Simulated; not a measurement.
**ZrAs: rattling a relaxed structure**

The cell was reached from a generator's guess, though it ends in a space group that the Crystallography Open Database lists for this formula.

The calculation used DFT PBE, scalar-relativistic, plane waves, PAW. Settings: cutoff 420 eV, Γ-centred mesh 12×12×8 on the computed 4-atom cell, Gaussian smearing of 0.10 eV; no spin polarisation.

The cell below (4 atoms, space group P6_3/mmc (No. 194)) is relaxed within its symmetry.

```cif
data_structure
_symmetry_space_group_name_H-M 'P 1'
_symmetry_Int_Tables_number 1
_cell_length_a 3.8145
_cell_length_b 3.8145
_cell_length_c 6.6646
_cell_angle_alpha 90.000
_cell_angle_beta 90.000
_cell_angle_gamma 120.000
_cell_volume 83.98
loop_
_atom_site_label
_atom_site_type_symbol
_atom_site_fract_x
_atom_site_fract_y
_atom_site_fract_z
_atom_site_occupancy
Zr1 Zr 0.00000 0.00000 0.00000 1
Zr2 Zr 0.00000 0.00000 0.50000 1
As1 As 0.33333 0.66667 0.75000 1
As2 As 0.66667 0.33333 0.25000 1
```

For the test a repeat of it with 8 atoms (edges 3.81, 3.81, 13.33 Å) was strained at random (σ = 1.5 % a component), the atoms were moved at random (σ = 0.15 Å), and all was relaxed again on a coarse 6×6×2 mesh (in the run’s order of axes) with 0.20 eV smearing, with no symmetry imposed.

Problem. What happens?

Solution. It returns, within 1 meV/atom of the unmoved cell on that mesh and with the same symmetry when read at 0.1 Å. So it is stable against the distortions that fit this cell and that this random move excites. Modes that don't fit the cell aren't tested.

Wall time of the runs, where recorded: PBE single point (8 atoms), 9.3 s; PBE cell relaxation (2 runs, 4 to 8 atoms), 94 s to 4.8 min each. They ran on one thread of Arm Neoverse V1. Launch command: `dft run input.yaml --threads 1 --pin off --max-ram 2048MiB --backend cpu --events-out ev --progress --plain --runs-dir out`. Each time covers all that its run computed. The hosts were shared with other jobs. The program was a development build.
